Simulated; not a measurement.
Theory: DFT PBE, scalar-relativistic, plane waves, PAW. All cells share a 420 eV cutoff and Γ-centred k meshes spaced at most about 0.3 Å⁻¹ (about 0.25 or finer for metals, 2π included). No spin polarisation.

Temperature and zero-point effects are left out.

Compare these two cells of SiBr, each relaxed at this level.

A.

Space group Pm-3m (No. 221). a = 3.522 Å, b = 3.522 Å, c = 3.522 Å, α = 90.00°, β = 90.00°, γ = 90.00°
```json
{"atom": "Si", "site": "1a", "symmetry": "m-3m", "x": "0.0000", "y": "0.0000", "z": "0.0000"}
{"atom": "Br", "site": "1b", "symmetry": "m-3m", "x": "0.5000", "y": "0.5000", "z": "0.5000"}
```

B.

Space group P6_3mc (No. 186). a = 3.332 Å, b = 3.332 Å, c = 10.320 Å, α = 90.00°, β = 90.00°, γ = 120.00°
```tsv
atom	site	symmetry	x	y	z
Si	2b	3m.	0.3333	0.6667	0.3434
Br	2b	3m.	0.3333	0.6667	0.0298
```

Question: Which is lower in energy, and by how much?

Answer: B is lower, by 161 meV/atom. A has the caesium chloride type, space group Pm-3m (No. 221), 21.8 Å³/atom and no gap on its mesh; B has space group P6_3mc (No. 186), 24.8 Å³/atom and no gap. Counting Br atoms around Si (those within 1.25 times the shortest such distance or 1.15 times the sum of covalent radii; a plus sign parts nearer from farther groups; the shortest distance is added where it is long for a bond), A has Si 8 from 3.0 Å and B has Si 3+1. The lower one is the more open, so pressure narrows the difference. Even the lower one lies +0.50 eV/atom against the reference forms of the elements (uncorrected), so neither is stable at this level. In A, Si has 8 Br at 3.05 Å and 6 Si at 3.52 Å; Br is surrounded by 8 Si at 3.05 Å and 6 Br at 3.52 Å. In B, Si has 3 Br at 2.72 Å, 1 Br at 3.24 Å and 6 Si at 3.33 Å; around Br lie 3 Si at 2.72 Å, 1 Si at 3.24 Å and 6 Br at 3.33 Å. Both come from invented guesses. The lowest form computed isn't among them: it has space group P6_3/mmc (No. 194), 25.6 Å³/atom and lies 107 meV/atom below the best shown.

No dispersion correction is applied, so the spacing and binding between layers, chains or molecules are poorly described (P6_3mc), and this can change margins and order among such cells. In Pm-3m an odd number of electrons in the primitive cell allows no gap without spin; a larger cell or a magnetic state could open one. Cells relaxed within their symmetry can be saddle points. Some candidate types were left out of the draw beforehand, so a known form may be missing.

The preference for B probably reflects silicon's tendency towards few, directional bonds. Its three nearest bromine atoms lie at 2.72 Å, against eight at 3.05 Å in the caesium chloride cell, where the contacts are spread evenly as suits an ionic salt better than a pair of elements with a modest electronegativity difference. Even the shorter distance is well beyond a normal Si–Br single bond, so B is only the less poorly bonded of the two.

Both cells lack the Si–Si bonds that monovalent silicon needs to use its remaining valence electrons; the closest silicon atoms, at 3.33 Å in B, are much too far apart for a single bond. This suggests partly filled Si p states as the source of the missing gap, and helps explain the energy above the elements. Silicon subhalides typically form Si–Si bonded chains, sheets or clusters, so the result speaks against these two arrangements, not against the composition SiBr as such.
